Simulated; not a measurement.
## Two states of GdSi$_{2}$

```yaml
crystal:
  lattice:
    - [1.92570, 3.33542, 0.00000]
    - [5.77711, -3.33542, 0.00000]
    - [0.00000, 0.00000, 4.13297]
  atoms:
    - { symbol: Si, position: [0.00000, 0.33330, 0.50000] }
    - { symbol: Si, position: [0.50000, 0.83330, 0.50000] }
    - { symbol: Si, position: [0.49995, 0.16665, 0.50000] }
    - { symbol: Si, position: [0.99995, 0.66665, 0.50000] }
    - { symbol: Gd, position: [0.00000, 0.00000, 0.00000] }
    - { symbol: Gd, position: [0.50000, 0.50000, 0.00000] }
```

The numbers come from plane-wave PAW DFT: PBE, with U_eff = 5.19 eV on Gd f (all-electron-ortho-atomic projectors), 420 eV, 6×3×5 Γ-centred k points, cold occupations (width 0.0128 eV). Nothing was relaxed.

State A: Gd5 up, Gd6 down (collinear spin). State B: Gd5 up, Gd6 up (collinear spin).

Task: Which state is lower, and how do they differ?

Result: State A is lower by 3.6 meV an atom at zero smearing. So small a gap isn't resolved on this mesh where a state is a metal.

```json
{"state": "A", "free energy (meV/atom)": "0.0", "largest moment in a small sphere (μB)": "7.08", "net moment (μB/cell)": "0.06", "gap on mesh (eV)": "metal", "pressure (GPa)": "12.8", "largest force (eV/Å)": "0.09"}
{"state": "B", "free energy (meV/atom)": "3.6", "largest moment in a small sphere (μB)": "7.05", "net moment (μB/cell)": "14.21", "gap on mesh (eV)": "metal", "pressure (GPa)": "13.0", "largest force (eV/Å)": "0.01"}
```

Origin: a known structure type with other elements, at an estimated volume, so it need not be a known compound. Caveats: the k mesh is coarse if the cell is a metal; atoms or cell far from equilibrium.

Timing: of two timed runs behind this (inputs of 6 atoms), the shorter needed 95 s of wall time and the longer 2.6 min, on one thread of Arm Neoverse V1. Launch command: `dft run input.yaml --threads 1 --pin off --max-ram 2560MiB --backend cpu --events-out ev --progress --plain --runs-dir out`. The hosts were shared, so the times are rough. The program was a development build.
